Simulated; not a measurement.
Ti-49 NMR of the central transition in TiH8N2F6

Cell: a Materials Project structure (computed, not necessarily an observed phase) whose atoms were relaxed with PBE, the cell held.

```cif
data_TiH8N2F6
_symmetry_space_group_name_H-M 'P-3m1'
_symmetry_Int_Tables_number 164
_cell_length_a 5.8237
_cell_length_b 5.8237
_cell_length_c 4.8865
_cell_angle_alpha 90.000
_cell_angle_beta 90.000
_cell_angle_gamma 120.000
loop_
_atom_site_label
_atom_site_type_symbol
_atom_site_symmetry_multiplicity
_atom_site_Wyckoff_symbol
_atom_site_fract_x
_atom_site_fract_y
_atom_site_fract_z
Ti Ti 1 a 0.0000 0.0000 0.0000
H2 H 6 i 0.1407 0.5704 0.2486
H5 H 2 d 0.6667 0.3333 0.4715
N N 2 d 0.3333 0.6667 0.3178
F F 6 i 0.8441 0.1559 0.2147
```

One atom of each set is listed.

The numbers come from a DFT calculation (r2SCAN, plane waves and PAW, scalar-relativistic, 500 eV cutoff, Γ-centred 5×5×5 k-points, Fermi–Dirac smearing 0.02 eV).

Ti-49 has I = 7/2 and Q = 247.0 mb (Pyykkö 2018); at 9.4 T its Larmor frequency is ν₀ = 22.6 MHz. Only the quadrupole interaction is simulated: positions count from each site's isotropic chemical shift, and shift anisotropy, dipolar and J coupling are left out.

Simulated pattern of one Ti site (static powder, Gaussian broadening 2 kHz):

| offset (kHz) | height |
| --- | --- |
| -31.84 | 2 |
| -29.63 | 82 |
| -27.42 | 100 |
| -25.21 | 63 |
| -22.99 | 51 |
| -20.78 | 44 |
| -18.57 | 40 |
| -16.36 | 38 |
| -14.15 | 36 |
| -11.94 | 35 |
| -9.72 | 33 |
| -7.51 | 33 |
| -5.30 | 32 |
| -3.09 | 32 |
| -0.88 | 31 |
| 1.33 | 26 |
| 3.55 | 27 |
| 5.76 | 29 |
| 7.97 | 31 |
| 10.18 | 36 |
| 12.39 | 44 |
| 14.60 | 71 |
| 16.82 | 58 |
| 19.03 | 2 |

(1) Which |C_Q| and η does the pattern imply?

Answers

(1) The pattern spans 45.8 kHz before broadening and its centre of gravity is at -8.79 kHz, which fixes P_Q; the places of the horns and steps fix η. That gives P_Q = 8.82 MHz, |C_Q| = 8.82 MHz and η = 0.00. The sign of C_Q can't be read from the pattern.

An axis of threefold or higher order runs through Ti, so V_zz lies along it and η is zero.

The largest force is 0.3 eV/Å, so the atoms aren't at the calculated equilibrium and relaxing them would move these values.

The run took 17 s of wall time (18 s of CPU time) and 0.86 GiB at its peak, on 1 thread of AMD EPYC 7R13 Processor (Zen 3) (x86_64; 2 cores open to the job, memory cap 2.5 GiB, no GPU), a shared host with a load of 0.6 a core.
